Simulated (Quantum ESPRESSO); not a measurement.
A calculation with Quantum ESPRESSO 7.5 of AgAu (native input, structure typed inline):

pw.in

```
&CONTROL
  calculation = 'scf'
  prefix = 'pwscf'
  outdir = './tmp'
  pseudo_dir = './pseudo'
  tprnfor = .true.
  tstress = .true.
  disk_io = 'nowf'
/
&SYSTEM
  ibrav = 0
  nat = 2
  ntyp = 2
  ecutwfc = 60
  nbnd = 27
  occupations = 'smearing'
  smearing = 'fd'
  degauss = 0.00367493
/
&ELECTRONS
  conv_thr = 4d-10
  electron_maxstep = 120
  mixing_beta = 0.5
/
ATOMIC_SPECIES
Ag   107.8682 Ag_ONCV_PBE-1.0.oncvpsp.upf
Au   196.9666 Au_ONCV_PBE-1.0.oncvpsp.upf
CELL_PARAMETERS angstrom
   3.0573803200    0.0000000000    0.0000000000
   0.0000000000    3.0573803200    0.0000000000
   0.0000000000    0.0000000000    4.2952929800
ATOMIC_POSITIONS crystal
Ag     0.0000000000    0.0000000000    0.0000000000
Au     0.5000000000    0.5000000000    0.5000000000
K_POINTS automatic
9 9 6 0 0 0
```

Potentials or basis: SSSP 1.3 efficiency PBE.

The run is started by

```sh
$ OMP_NUM_THREADS=1 pw.x -in pw.in > pw.out
```

The cell was built by a generator and needn't be a form met in nature.

Problem. Write the same calculation in another form: ASE script, structure from a P1 CIF.

Solution. As run:

Contents of run.py:

```python
import numpy as np
from ase.calculators.espresso import Espresso, EspressoProfile
from ase.io import read

atoms = read('AgAu.cif')

input_data = {
    'control': {'calculation': 'scf', 'prefix': 'pwscf', 'outdir': './tmp', 'tprnfor': True, 'tstress': True, 'disk_io': 'nowf'},
    'system': {'ecutwfc': 60.0, 'nbnd': 27, 'occupations': 'smearing', 'smearing': 'fd', 'degauss': 0.00367493},
    'electrons': {'conv_thr': 4e-10, 'electron_maxstep': 120, 'mixing_beta': 0.5},
}
pseudopotentials = {'Ag': 'Ag_ONCV_PBE-1.0.oncvpsp.upf', 'Au': 'Au_ONCV_PBE-1.0.oncvpsp.upf'}
profile = EspressoProfile(command='pw.x', pseudo_dir='pseudo')
dft = Espresso(profile=profile, input_data=input_data, pseudopotentials=pseudopotentials, kpts=(9, 9, 6), koffset=(0, 0, 0))
atoms.calc = dft

print(f'energy {atoms.get_potential_energy():.8f} eV')
print('forces (eV/A)')
print(np.round(atoms.get_forces(), 6))
print('stress (eV/A^3, Voigt)')
print(np.round(atoms.get_stress(), 8))
print(f'Fermi level {dft.get_fermi_level():.4f} eV')
```

File AgAu.cif:

```cif
data_AgAu
_cell_length_a 3.05738032
_cell_length_b 3.05738032
_cell_length_c 4.29529298
_cell_angle_alpha 90.00000000
_cell_angle_beta 90.00000000
_cell_angle_gamma 90.00000000
_space_group_name_H-M_alt 'P1'
_space_group_name_Hall 'P 1'
_space_group_IT_number 1
loop_
_space_group_symop_operation_xyz
'x,y,z'
loop_
_atom_site_label
_atom_site_type_symbol
_atom_site_symmetry_multiplicity
_atom_site_Wyckoff_symbol
_atom_site_fract_x
_atom_site_fract_y
_atom_site_fract_z
_atom_site_occupancy
Ag1 Ag 1 a 0.0000000000 0.0000000000 0.0000000000 1
Au1 Au 1 a 0.5000000000 0.5000000000 0.5000000000 1
```

Potentials or basis: SSSP 1.3 efficiency PBE.

Run with:

```console
$ OMP_NUM_THREADS=1 python run.py
```

Both were run:

|  | native input, structure typed inline | ASE script, structure from a P1 CIF |
| --- | --- | --- |
| Pressure | -9.8 GPa | -9.8 GPa |
| Band gap on the k mesh | none (metal or under the smearing width) | none (metal or under the smearing width) |

Keys that steer only the numerical path or the files written may differ.

Two timed runs behind this (PBE single point; inputs of 2 atoms) took 52 s of wall time each, on one thread of Arm Neoverse V1. The hosts were shared, so the times are rough.
